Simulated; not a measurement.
The calculation used DFT PBE, scalar-relativistic, plane waves, PAW. Settings: cutoff 420 eV, Γ-centred meshes spaced at most about 0.3 Å⁻¹, and about 0.25 Å⁻¹ or finer for metals (2π included), Gaussian smearing. No spin polarisation.

Each guess is relaxed in cell and atoms at zero pressure, on a coarse mesh first where it starts far from rest and then on a converged one. The steps can't lower the symmetry of the start, but it can rise. Energies are static (0 K, no zero-point motion).

Two unrelaxed guesses for ZrTi2Si2:

A.

```yaml
crystal:
  lattice:
    - [3.74084, 0.00000, 0.00000]
    - [-1.87042, 3.23966, 0.00000]
    - [0.00000, 0.00000, 6.66945]
  atoms:
    - { symbol: Zr, position: [0.00000, 0.00000, 0.50000] }
    - { symbol: Ti, position: [0.00000, 0.00000, 0.20430] }
    - { symbol: Ti, position: [0.00000, 0.00000, 0.79570] }
    - { symbol: Si, position: [0.33333, 0.66667, 0.00000] }
    - { symbol: Si, position: [0.66667, 0.33333, 0.00000] }
```

B.

```yaml
crystal:
  lattice:
    - [3.69408, 0.00000, 0.00000]
    - [-1.84704, 3.19916, 0.00000]
    - [0.00000, 0.00000, 6.24107]
  atoms:
    - { symbol: Zr, position: [0.00000, 0.00000, 0.50000] }
    - { symbol: Ti, position: [0.33333, 0.66667, 0.50000] }
    - { symbol: Ti, position: [0.66667, 0.33333, 0.50000] }
    - { symbol: Si, position: [0.00000, 0.00000, 0.24247] }
    - { symbol: Si, position: [0.00000, 0.00000, 0.75753] }
```

Problem. Where do they end, and which end is lower?

Solution. A ends lower, by 0.67 eV/atom. A: P6/mmm at 16.2 Å³/atom → P6/mmm at 20.7 Å³/atom; B: P6/mmm at 14.8 Å³/atom → P6/mmm at 29.0 Å³/atom. Counting Si atoms around Ti and Zr (those within 1.25 times the shortest such distance or 1.15 times the sum of covalent radii; the shortest distance is added where it is long for a bond), the end of A has Zr 12 from 4.8 Å, Ti 6 and the end of B has Zr 2, Ti 6 from 3.7 Å. The end of A holds Si–Si nets (shortest 2.16 Å); the end of B holds Si–Si pairs (shortest 2.25 Å). End of A. Conventional cell: a = 3.748 Å, c = 8.504 Å. Zr is surrounded by 2 Ti at 2.69 Å; around Ti lie 6 Si at 2.67 Å, 1 Zr at 2.69 Å and 1 Ti at 3.12 Å; around Si lie 3 Si at 2.16 Å and 6 Ti at 2.67 Å. End of B. Conventional cell: a = 4.823 Å, c = 7.202 Å. Around Zr lie 2 Si at 2.48 Å and 6 Ti at 2.78 Å; Ti is surrounded by 3 Ti at 2.78 Å and 3 Zr at 2.78 Å; Si is surrounded by 1 Si at 2.25 Å and 1 Zr at 2.48 Å.

Ends held by symmetry can be saddle points. Neither end is the lowest form computed: that has space group P-3m1 (No. 164) and lies 0.84 eV/atom below the better end. Even the lowest of the cells shown lies +0.40 eV/atom against the elements. Some candidate types were left out of the draw beforehand, so a known form may be missing.
